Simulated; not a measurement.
Level of theory: DFT PBE, scalar-relativistic, plane waves, PAW. Settings: cutoff 420 eV, Γ-centred meshes spaced at most about 0.3 Å⁻¹, and about 0.25 Å⁻¹ or finer for metals (2π included), Gaussian smearing. Spin is collinear in cells that carry moments; the others ran without spin or lost their moments.

Temperature and zero-point effects are left out.

**Question.** Which of these relaxed structures of Y₂ScAs₃ is the lowest in energy?
A. (parallel moments up to 0.7 μB) Space group I4/mmm (No. 139), tetragonal, a = 5.022 Å, c = 15.288 Å. Y is surrounded by 5 As at 2.72–2.77 Å; Sc is surrounded by 4 As at 3.55 Å; around As on a site of symmetry -4m2 lie 4 Y at 2.72 Å; around As on a site of symmetry 4/mmm lie 2 Y at 2.77 Å and 4 Sc at 3.55 Å.
B. (no moments) Space group R-3m (No. 166), trigonal, a = 5.822 Å, c = 17.839 Å. Y has 3 As at 2.77 Å, 3 Y at 3.70 Å and 1 Sc at 3.75 Å; around Sc lie 6 As at 2.91 Å and 2 Y at 3.75 Å; As has 2 Y at 2.77 Å, 2 Sc at 2.91 Å and 4 As at 2.91 Å.

**Answer.** A. The other, B, lies 156 meV/atom higher. Counting As atoms around Sc and Y (those within 1.25 times the shortest such distance or 1.15 times the sum of covalent radii, 1.27 where that leaves under three; the shortest distance is added where it exceeds 1.18 times the sum of covalent radii): A has Y 5, Sc 4 from 3.6 Å; B has Y 3, Sc 6. Both come from invented guesses. The lowest form computed isn't among them: it has space group P-6m2 (No. 187), 23.0 Å³/atom and lies 223 meV/atom below the best shown.

Another magnetic order may lie lower. Cells relaxed within their symmetry can be saddle points. Some candidate types were left out of the draw beforehand, so a known form may be missing.
